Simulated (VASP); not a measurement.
Crystal: ThN.

```xyz
2
Lattice="0.0000 2.7782 2.7782 2.7782 0.0000 2.7782 2.7782 2.7782 0.0000" Properties=species:S:1:pos:R:3 pbc="T T T"
Th    0.0000    0.0000    0.0000
N     1.3891    1.3891    1.3891
```

The cell comes from a database or a generator and needn't be the stable form of this composition.

Base run:

```yaml
Program: VASP 6.6.1
Functional: PBE
Potentials_or_basis: VASP PAW PBE potentials, release 64 (Th, N)
Cutoff: 520 eV
k_mesh: 10 × 10 × 10
Occupations: gaussian, width 0.05 eV
Spin: no spin polarisation
```

Its results: band gap on the k mesh none (metal or under the smearing width); pressure 0.3 GPa.

Q: The run is repeated on the same cell with these changes: functional from PBE to PBEsol; further incar settings from ALGO = Normal; EDIFF = 1e-07; NBANDS = 16 to ALGO = Fast; EDIFF = 1e-07; NBANDS = 16. What comes out?

A: Band gap on the k mesh none (metal or under the smearing width); pressure -3.3 GPa.

Caveats: spin-orbit coupling is left out, which moves the levels of the heavy elements; the PAW data sets were made with another functional, which shifts forces and pressure a little (some runs).

Wall-clock times with 2 atoms in the input: PBE single point, 64 s; PBEsol single point, 3 min. They ran on one MPI rank of AMD EPYC 7R43 (Zen 3). Launch command: `mpirun -np 1 vasp_std > vasp.out`. Each time covers all that its run computed. The hosts were shared, so the times are rough.
